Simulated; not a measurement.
**SrPb3: reading a single point**

```
CELL_PARAMETERS angstrom
4.83544 0.00000 0.00000
0.00000 4.83544 0.00000
0.00000 0.00000 4.83544
ATOMIC_POSITIONS crystal
Pb 0.00000 0.50000 0.50000
Pb 0.50000 0.00000 0.50000
Pb 0.50000 0.50000 0.00000
Sr 0.00000 0.00000 0.00000
```

Single point with PBE, no spin polarisation. Cutoff 420 eV, PAW datasets, 7×7×7 Γ-centred k mesh, methfessel-paxton filling (width 0.0755 eV).

(1) Is the cell too large or too small?

(2) Which element gives electrons and which takes them?

(3) Describe some of the short contacts.

(4) Is it stable against the elements?

(5) Is there a gap?

Origin: a known structure type with other elements, at an estimated volume, so it need not be a known compound.

Answers

(1) The pressure is 6.0 GPa (compression positive), so with the atoms held at these fractions the cell would first expand.

(2) Bader charges in e: Sr +1.16, Pb -0.39. In the mean Sr gives up most and Pb takes most.

(3) Pb–Pb at 3.42 Å: least valence density 0.15 e/Å³ and ELF 0.26 there. Pb–Sr at 3.42 Å: least valence density 0.10 e/Å³ and ELF 0.09 there. These are pseudo-fields; inside the PAW spheres they differ from the all-electron ones.

(4) -0.28 eV an atom against the elements' usual phases (free molecules for gases, crystals otherwise, with no correction for O₂ or N₂), so it is bound against them; other compounds may still compete. Relaxing would lower it.

(5) It is a metal, with about 1.2 states/eV a cell as the mean within 0.25 eV of the Fermi level, mostly Pb p (79 %).

The run behind this (4 atoms in its input) took 14 s of wall time on one thread (processor not recorded). The program was a development build.
